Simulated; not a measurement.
Runs of the program on IrRu. The structure is tetragonal, space group P4/mmm (No. 123). Conventional cell: a = 2.758 Å, b = 2.758 Å, c = 3.900 Å, α = 90.00°, β = 90.00°, γ = 90.00°. Ru (site symmetry 4/mmm) is surrounded by 8 Ir at 2.76 Å and 4 Ru at 2.76 Å. Ir (site symmetry 4/mmm) has 8 Ru at 2.76 Å and 4 Ir at 2.76 Å as nearest neighbours. The cell was built by a generator and needn't be a form met in nature.

```tsv
task	level	cell	points for each segment of the path	gap on the mesh (eV)	pressure (GPa)	relaxed volume (Å³/atom)
relaxation of cell and atoms	HSE06	relaxed	-	none	0.0	13.57
single point	PBEsol0	as given	-	none	-34.1	-
relaxation of cell and atoms	B3LYP	relaxed	-	none	0.0	14.20
band structure	HSE03	as given	4	none	(a)	-
single point	B3LYP	as given	-	none	-12.7	-
```

Alike in all rows: potentials or basis built-in PAW; no spin polarisation; k mesh 5 × 5 × 4; cutoff (eV) 420; smearing fermi-dirac 0.05 eV; the mesh is coarse, so values aren't converged.

Task: Estimate the missing entries.

Result: (a) -26.0.

Caveats: all runs use coarse meshes; the PAW data sets come from PBE, with cores solved anew for the run's functional, which leaves a small shift of forces and pressure; the thresholds are loose for stress (some runs); the plane-wave basis is chosen anew once the cell has moved, so the energies of steps on either side of that aren't comparable (some runs); the pressure on the cell as given is tens of GPa (some runs); so large a pressure means that the cell lies far from this level's equilibrium, or that cutoff or potentials fall short (some runs); spin-orbit coupling is left out, which moves the levels of the heavy elements (some runs).

A k mesh can miss the band edges, and the runs leave out spin-orbit coupling on Ir, Ru.

A gap of «none» marks a metal or a gap under the smearing width.

Wall-clock times with 2 atoms in the input: B3LYP single point, 13 s; PBEsol0 single point, 14 s; HSE03 band structure, 22 s; B3LYP cell relaxation, 35 s; HSE06 cell relaxation, 96 s. They ran on one NVIDIA H100 GPU, with 2 threads of AMD EPYC 7R13 (Zen 3). This isn't a like-for-like benchmark. The hosts were shared, and the program was a development build.
